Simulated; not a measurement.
All numbers below come from DFT PBE, scalar-relativistic, plane waves, PAW. Settings: cutoff 420 eV, Γ-centred meshes spaced at most about 0.3 Å⁻¹, and about 0.25 Å⁻¹ or finer for metals (2π included), Gaussian smearing. No spin polarisation.

These are static total energies at zero pressure.

Task: Order these relaxed structures of GaB2As3 by energy, lowest first, with the energy over the lowest of them.
1.

```cif
data_structure
_symmetry_space_group_name_H-M 'I-4m2'
_symmetry_Int_Tables_number 119
_cell_length_a 3.5835
_cell_length_b 3.5835
_cell_length_c 15.7058
_cell_angle_alpha 90.000
_cell_angle_beta 90.000
_cell_angle_gamma 90.000
_cell_volume 201.68
loop_
_atom_site_label
_atom_site_type_symbol
_atom_site_symmetry_multiplicity
_atom_site_Wyckoff_symbol
_atom_site_fract_x
_atom_site_fract_y
_atom_site_fract_z
_atom_site_occupancy
Ga1 Ga 2 a 0.00000 0.00000 0.00000 1
B1 B 4 e 0.50000 0.50000 0.17515 1
As1 As 4 f 0.50000 0.00000 0.39864 1
As2 As 2 c 0.00000 0.50000 0.25000 1
```

2.

```cif
data_structure
_symmetry_space_group_name_H-M 'P-4m2'
_symmetry_Int_Tables_number 115
_cell_length_a 3.4030
_cell_length_b 3.4030
_cell_length_c 9.3874
_cell_angle_alpha 90.000
_cell_angle_beta 90.000
_cell_angle_gamma 90.000
_cell_volume 108.71
loop_
_atom_site_label
_atom_site_type_symbol
_atom_site_symmetry_multiplicity
_atom_site_Wyckoff_symbol
_atom_site_fract_x
_atom_site_fract_y
_atom_site_fract_z
_atom_site_occupancy
Ga1 Ga 1 a 0.00000 0.00000 0.00000 1
B1 B 2 g 0.00000 0.50000 0.59440 1
As1 As 1 b 0.50000 0.50000 0.00000 1
As2 As 2 g 0.00000 0.50000 0.37222 1
```

3.

```cif
data_structure
_symmetry_space_group_name_H-M 'P4mm'
_symmetry_Int_Tables_number 99
_cell_length_a 3.9226
_cell_length_b 3.9226
_cell_length_c 6.8888
_cell_angle_alpha 90.000
_cell_angle_beta 90.000
_cell_angle_gamma 90.000
_cell_volume 106.00
loop_
_atom_site_label
_atom_site_type_symbol
_atom_site_symmetry_multiplicity
_atom_site_Wyckoff_symbol
_atom_site_fract_x
_atom_site_fract_y
_atom_site_fract_z
_atom_site_occupancy
Ga1 Ga 1 b 0.50000 0.50000 0.83371 1
B1 B 1 a 0.00000 0.00000 0.43753 1
B2 B 1 b 0.50000 0.50000 0.14239 1
As1 As 2 c 0.50000 0.00000 0.28781 1
As2 As 1 a 0.00000 0.00000 0.73666 1
```

4.

```cif
data_structure
_symmetry_space_group_name_H-M 'P6/mmm'
_symmetry_Int_Tables_number 191
_cell_length_a 5.9517
_cell_length_b 5.9517
_cell_length_c 3.1240
_cell_angle_alpha 90.000
_cell_angle_beta 90.000
_cell_angle_gamma 120.000
_cell_volume 95.84
loop_
_atom_site_label
_atom_site_type_symbol
_atom_site_symmetry_multiplicity
_atom_site_Wyckoff_symbol
_atom_site_fract_x
_atom_site_fract_y
_atom_site_fract_z
_atom_site_occupancy
Ga1 Ga 1 a 0.00000 0.00000 0.00000 1
B1 B 2 c 0.66667 0.33333 0.00000 1
As1 As 3 g 0.50000 0.00000 0.50000 1
```

Result: 1 (0 meV/atom), 3 (451 meV/atom), 4 (785 meV/atom), 2 (801 meV/atom). Forms: cell 1 I-4m2; cell 3 P4mm; cell 4 P6/mmm; cell 2 P-4m2. All come from invented guesses. The lowest form computed isn't among them: it has Ga and B ordered on wurtzite sites, space group Cmc2_1 (No. 36), 16.6 Å³/atom and lies 62 meV/atom below the best shown.

The k mesh leaves some 4 meV/atom of noise in the energy of each metallic cell. Weakly bound directions are ill-defined at this level, which has no dispersion term (P-4m2), and this can change margins and order among such cells. Cells relaxed within their symmetry can be saddle points. Some types were kept out of the candidates beforehand, so the set may lack a known form.
